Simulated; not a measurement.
KH, CsCl type, relaxed with r2SCAN. The symmetry is Pm-3m (No. 221, cubic); conventional cell a = 3.364 Å, 19.04 Å³ an atom. K is surrounded by 8 H at 2.91 Å; H is surrounded by 8 K at 2.91 Å.

```cif
data_structure
_symmetry_space_group_name_H-M 'Pm-3m'
_symmetry_Int_Tables_number 221
_cell_length_a 3.3644
_cell_length_b 3.3644
_cell_length_c 3.3644
_cell_angle_alpha 90.000
_cell_angle_beta 90.000
_cell_angle_gamma 90.000
_cell_volume 38.08
loop_
_atom_site_label
_atom_site_type_symbol
_atom_site_symmetry_multiplicity
_atom_site_Wyckoff_symbol
_atom_site_fract_x
_atom_site_fract_y
_atom_site_fract_z
_atom_site_occupancy
K1 K 1 a 0.00000 0.00000 0.00000 1
H1 H 1 b 0.50000 0.50000 0.50000 1
```

5 runs of a PAW code on this cell differ in the functional (and in the settings that go with it). Levels are in eV from each run's valence top; v1 is the last filled band, c1 the first empty one.

Run A, mean stress +0.3 GPa (compression positive):

| point | v4 | v3 | v2 | v1 | c1 | c2 |
| --- | --- | --- | --- | --- | --- | --- |
| Γ | -15.11 | -15.11 | -15.11 | -3.99 | 7.35 | 7.35 |
| X | -15.91 | -15.04 | -15.04 | -1.80 | 4.38 | 8.37 |
| M | -15.73 | -15.73 | -14.97 | -1.77 | 7.81 | 8.18 |
| R | -15.62 | -15.62 | -15.62 | 0.00 | 5.94 | 5.94 |

Run B, mean stress +0.4 GPa (compression positive):

| point | v4 | v3 | v2 | v1 | c1 | c2 |
| --- | --- | --- | --- | --- | --- | --- |
| Γ | -14.80 | -14.80 | -14.80 | -3.88 | 6.77 | 6.77 |
| X | -15.59 | -14.73 | -14.73 | -1.74 | 3.89 | 7.75 |
| M | -15.42 | -15.42 | -14.66 | -1.72 | 7.23 | 7.67 |
| R | -15.30 | -15.30 | -15.30 | 0.00 | 5.42 | 5.42 |

Run C, mean stress -1.9 GPa (compression positive):

| point | v4 | v3 | v2 | v1 | c1 | c2 |
| --- | --- | --- | --- | --- | --- | --- |
| Γ | -13.67 | -13.67 | -13.67 | -3.68 | 4.35 | 4.35 |
| X | -14.46 | -13.60 | -13.60 | -1.59 | 1.80 | 5.25 |
| M | -14.30 | -14.30 | -13.54 | -1.66 | 4.79 | 5.56 |
| R | -14.18 | -14.18 | -14.18 | 0.00 | 3.29 | 3.29 |

Run D, mean stress 0.0 GPa (compression positive):

| point | v4 | v3 | v2 | v1 | c1 | c2 |
| --- | --- | --- | --- | --- | --- | --- |
| Γ | -14.49 | -14.49 | -14.49 | -3.60 | 6.03 | 6.03 |
| X | -15.25 | -14.42 | -14.42 | -1.60 | 3.38 | 6.97 |
| M | -15.09 | -15.09 | -14.36 | -1.61 | 6.58 | 7.14 |
| R | -14.98 | -14.98 | -14.98 | 0.00 | 4.79 | 4.79 |

Run E, mean stress 0.0 GPa (compression positive):

| point | v4 | v3 | v2 | v1 | c1 | c2 |
| --- | --- | --- | --- | --- | --- | --- |
| Γ | -14.10 | -14.10 | -14.10 | -3.43 | 5.32 | 5.32 |
| X | -14.84 | -14.03 | -14.03 | -1.52 | 2.81 | 6.21 |
| M | -14.69 | -14.69 | -13.97 | -1.54 | 5.89 | 6.54 |
| R | -14.58 | -14.58 | -14.58 | 0.00 | 4.15 | 4.15 |

Problem. Match the runs to LDA, r2SCAN, r2SCANh, DDH-PBE0, PBE0.

Solution. A is DDH-PBE0, B is PBE0, C is LDA, D is r2SCANh, E is r2SCAN. In order of the gap: LDA 1.80, r2SCAN 2.81, r2SCANh 3.38, PBE0 3.89, DDH-PBE0 4.38 eV.

Values at 0 K without nuclear motion; spin polarisation is off, and the phase may be a hypothetical one.

The program warns that its thresholds are loose for a hybrid's stress.

The meshes of the hybrids are coarse, so their gaps aren't converged to the digits shown.

Timing: 9 timed runs behind this (inputs of 2 atoms) took 1.4 to 59 s of wall time each (median 6.6 s), on 2 threads of Intel Xeon at 2.5 GHz (Skylake/Cascade Lake). Among them: LDA single point, 1.4 s; PBE band structure, 1.6 s; r2SCAN single point, 3.4 s; PBE relaxation, 6.6 s; PBE0 single point, 51 s; r2SCANh single point, 59 s. Launch command: `dft run input.yaml --threads 2 --pin off --max-ram 2211MiB --backend cpu --events-out ev --progress --plain --runs-dir out`. The times give a sense of scale, and aren't a controlled comparison. The hosts were shared with other jobs. The program was a development build.
